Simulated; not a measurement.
# ThS (rocksalt): exact exchange against the cheap answer

One table from this session's results is given with a row withheld; the runs are named, their logs left out.

Method: DFT at several levels, plane waves, PAW.

**The system as given**

The structure is cubic, space group Fm-3m (No. 225). Conventional cell: a = 5.682 Å, b = 5.682 Å, c = 5.682 Å, α = 90.00°, β = 90.00°, γ = 90.00°. Th (site symmetry m-3m) is surrounded by 6 S at 2.84 Å. Around S (site symmetry m-3m) lie 6 Th at 2.84 Å.

As a file:

```cif
data_structure
_symmetry_space_group_name_H-M 'P 1'
_symmetry_Int_Tables_number 1
_cell_length_a 4.0178
_cell_length_b 4.0178
_cell_length_c 4.0178
_cell_angle_alpha 60.000
_cell_angle_beta 60.000
_cell_angle_gamma 60.000
_cell_volume 45.86
loop_
_atom_site_label
_atom_site_type_symbol
_atom_site_fract_x
_atom_site_fract_y
_atom_site_fract_z
_atom_site_occupancy
Th1 Th 0.50000 0.50000 0.50000 1
S1 S 0.00000 0.00000 0.00000 1
```

An earlier run on this cell at PBE gave 2.35 GPa at 22.931 Å³/atom (8×8×8 mesh), a metal on this mesh.

The cell stays fixed from here on.

Levels to run, all on a 6×6×6 mesh: PBE; PBE0 form (fraction 0.15); HSE06 form (fraction 0.2); HSE06 form (fraction 0.1); HSE06. Hardware: 4 threads of Arm Neoverse V2, shared host.

Set-up of the first run:

input.yaml reads:

```yaml
crystal:
  lattice:
    - [0.0, 2.8409996151, 2.8409996151]
    - [2.8409996151, 0.0, 2.8409996151]
    - [2.8409996151, 2.8409996151, 0.0]
  atoms:
    - { symbol: Th, position: [0.5, 0.5, 0.5] }
    - { symbol: S, position: [0.0, 0.0, 0.0] }
basis:
  ecutwfc: 420
  ecutrho_ratio: 4
kpoints:
  mp_grid: { grid: [6, 6, 6] }
hamiltonian:
  xc: pbe
scf:
  occupations: { method: gaussian, width: 0.05 }
output:
  forces: true
  stress: true
  eigenvalues: true
  populations: true
  hubbard: { sites: [{ species: Th, l: f }] }
  write_density: true
  write_potential: true
  elf: true
  volumetric_format: npy
```

Started as:

```console
$ dft run input.yaml --threads 4 --pin off --max-ram 6144MiB --backend cpu --events-out ev --progress --plain --runs-dir out
```

Among the steps run: PBE; PBE0 form (fraction 0.15); HSE06 form (fraction 0.2); HSE06 form (fraction 0.1); HSE06.

One table of the session follows, with a row left open; its other results are not shown here.

| level | pressure (GPa) |
| --- | --- |
| PBE | 2.6 |
| PBE0 form (fraction 0.15) | ? |
| HSE06 form (fraction 0.2) | 1.0 |
| HSE06 form (fraction 0.1) | 1.7 |
| HSE06 | 0.7 |

Q: Estimate the row for PBE0 form (fraction 0.15) from the others.

The run gave: pressure (GPa): 1.4. In the column «pressure (GPa)» it lies between HSE06 form (fraction 0.2) (1.0) and HSE06 form (fraction 0.1) (1.7).

Changes count from PBE. Times are on 4 threads of Arm Neoverse V2, shared host; the hybrid runs also made densities of states.

Limits of these values: The pressure spans 0.7 to 2.6 GPa, negative where a level wants a smaller cell on this coarse mesh, whose own error is in all of them. «metal» means no gap on the mesh; bands that overlap can still move apart without opening one. Gaps are over this coarse mesh alone, and total energies of different levels can't be compared. Spin–orbit coupling is left out, though the cell holds Th; in elements this heavy it can shift levels and gaps by tenths of an eV. The program warned that the SCF threshold is loose for the stress of this hybrid run. For a metal under a hybrid functional this mesh is coarse. Warnings in the runs' records: filled band counts differ across k points, stress exchange threshold loose, stress scf threshold loose.

Run times: 6 timed runs behind this (inputs of 2 atoms) took 0.43 to 13 s of wall time each (median 13 s), on 4 threads of Arm Neoverse V2. For example: PBE single point (2 runs), 0.43 to 0.47 s each; HSE06 single point, 13 s. The times give a sense of scale, and aren't a controlled comparison. The machines were shared, and the program was a development build.
